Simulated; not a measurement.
**HfCo (CsCl-type structure)**

Method: r²SCAN, scalar-relativistic; collinear spin; PAW, 500 eV, 10×10×10 k-mesh, Gaussian smearing of 0.05 eV; PAW files: the program's generated set soft_2.

```
CELL_PARAMETERS angstrom
3.17118 0.00000 0.00000
0.00000 3.17118 0.00000
0.00000 0.00000 3.17118
ATOMIC_POSITIONS crystal
Hf 0.00000 0.00000 0.00000
Co 0.50000 0.50000 0.50000
```

The start was a prototype's sites filled with these elements; the Crystallography Open Database holds the compound in this structure.

The geometry is fixed. Moments are started on Co in several ways. q is the propagation vector of an order in a doubled cell, in units of this cell's reciprocal vectors; doubled cells take an equivalent mesh or are counted from a ferromagnetic run in the same cell, unless said otherwise. Energies count from the first row, the state in which the cell was relaxed.

The starts:
- ferromagnetic
- no spin polarisation
- antiparallel, q = (0, 0, 1/2)
- antiparallel, q = (0, 1/2, 1/2)
- antiparallel, q = (1/2, 1/2, 1/2)
- small parallel moments

Question: Which start ends lowest, and how far above it lies the solution without spin polarisation?

Answer: Lowest, alike within 0.5 meV/atom: ferromagnetic; small parallel moments (which grew into the full parallel moments). Without spin polarisation the energy is 200 meV/atom higher.

```json
{"start": "ferromagnetic", "largest typed moment (μB)": "1.60", "ΔE (meV/atom)": "0.0", "gap on the mesh (eV)": "metal", "P (GPa)": "0.0", "final spin moments (μB)": "Hf -0.19; Co 1.44"}
{"start": "no spin polarisation", "largest typed moment (μB)": "0.00", "ΔE (meV/atom)": "199.7", "gap on the mesh (eV)": "metal", "P (GPa)": "-6.6", "final spin moments (μB)": "none"}
{"start": "antiparallel, q = (0, 0, 1/2)", "largest typed moment (μB)": "1.50", "ΔE (meV/atom)": "48.5", "gap on the mesh (eV)": "metal", "P (GPa)": "-0.8", "final spin moments (μB)": "Co 1.42, -1.42"}
{"start": "antiparallel, q = (0, 1/2, 1/2)", "largest typed moment (μB)": "1.50", "ΔE (meV/atom)": "67.8", "gap on the mesh (eV)": "metal", "P (GPa)": "-1.0", "final spin moments (μB)": "Co 1.37, -1.37"}
{"start": "antiparallel, q = (1/2, 1/2, 1/2)", "largest typed moment (μB)": "1.50", "ΔE (meV/atom)": "84.9", "gap on the mesh (eV)": "metal", "P (GPa)": "-1.6", "final spin moments (μB)": "Co 1.33, -1.33"}
{"start": "small parallel moments", "largest typed moment (μB)": "0.50", "ΔE (meV/atom)": "0.0", "gap on the mesh (eV)": "metal", "P (GPa)": "0.0", "final spin moments (μB)": "Hf -0.19; Co 1.44"}
```

The program noted a lower state or an instability beside: antiparallel, q = (0, 0, 1/2); antiparallel, q = (0, 1/2, 1/2); antiparallel, q = (1/2, 1/2, 1/2). The lower rows of the table may be what it saw.

r²SCAN tends to overstate moments and magnetic energies in metals.

Without spin polarisation the pressure is 6.6 GPa lower than in the lowest state, so the magnetic solution wants the larger cell.

Only orders that fit these small cells were tried, so the real crystal's order may be another.

No spin–orbit coupling, a notable omission for heavy elements. The run wasn't fully tested for a lower electronic state. Site moments are of spin, integrated over atomic spheres.

Time and hardware: 7 of the runs behind this (inputs of 2 to 4 atoms) took 3.1 to 47 s of wall time each (median 22 s), on 2 threads of Arm Neoverse V2. Launch command: `dft run input.yaml --threads 2 --pin off --max-ram 2662MiB --backend cpu --events-out ev --progress --plain --runs-dir out`. The hosts were shared, and the program was a development build.
